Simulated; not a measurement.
TiO in the rocksalt structure

Level of theory: DFT, PBEsol, scalar-relativistic, collinear spin; plane waves to 420 eV with PAW datasets, 12×12×12 k-mesh, Gaussian smearing of 0.05 eV; PAW files: the program's generated set soft_2.

Space group Fm-3m (No. 225). a = 4.224 Å, b = 4.224 Å, c = 4.224 Å, α = 90.00°, β = 90.00°, γ = 90.00°
```
atom  site  symmetry       x       y       z
  Ti    4b      m-3m  0.5000  0.0000  0.0000
   O    4a      m-3m  0.0000  0.0000  0.0000
```

The start was a prototype's sites filled with these elements. The Crystallography Open Database lists the compound in space groups C2/m, P-6m2, so this is a trial structure.

Magnetic state: non-magnetic, site spin moments none.

The cell above was scaled in volume, its shape and atoms being fixed by the lattice's symmetry. Energies are counted from the cell above.

Cell and atoms are those of this level's equilibrium.

```tsv
V (Å³/atom)	ΔE (meV/atom)	P from the stress (GPa)
9.043	12.49	11.10
9.232	2.98	5.24
9.420	0.00	-0.01
9.608	2.82	-4.71
9.797	10.96	-8.93
```

Q: Do the energies and the pressures agree? Compare −ΔE/ΔV between neighbouring points (1 meV/Å³ = 0.1602 GPa) with the mean of their pressures.

A: 
```csv
interval (Å³/atom),−ΔE/ΔV (GPa),mean P (GPa)
9.04 to 9.23,8.1,8.2
9.23 to 9.42,2.5,2.6
9.42 to 9.61,-2.4,-2.4
9.61 to 9.80,-6.9,-6.8
```
They differ by 0.10 GPa at most.

Q: What do the two routes give for V0, B0 and B0′?

A: A third-order Birch–Murnaghan fit of the energies: V0 = 9.42 Å³/atom, B0 = 249 GPa, B0′ = 4.2. A polynomial of P in ln V, with B = −dP/d ln V at P = 0: V0 = 9.42 Å³/atom, B0 = 248 GPa, B0′ = 4.5.

B0·V0 = 248.8 GPa × 9.42 Å³ = 14.63 eV/atom sets the scale: near the minimum ΔE ≈ ½ B0 V0 x², with x = V/V0 − 1, and a pressure of 2.5 GPa squeezes the volume by about 1 %. At the ends of the curve: x = −4.0 % predicts 11.7 meV/atom and the run gives 12.5; x = +4.0 % predicts 11.8 meV/atom and the run gives 11.0. The lopsidedness is anharmonic: atoms resist being pushed together more than being pulled apart.

The starting moments died out; a magnetic state reached from other starts isn't excluded. No antiparallel order was tried, and in such compounds it can hold moments and open a gap where a parallel start collapses. The run is a metal.

Run times: 5 of the runs behind this (inputs of 2 atoms) needed 0.81 to 1.1 s of wall time each (median 0.86 s), on 4 threads (processor not recorded). The program was a development build.
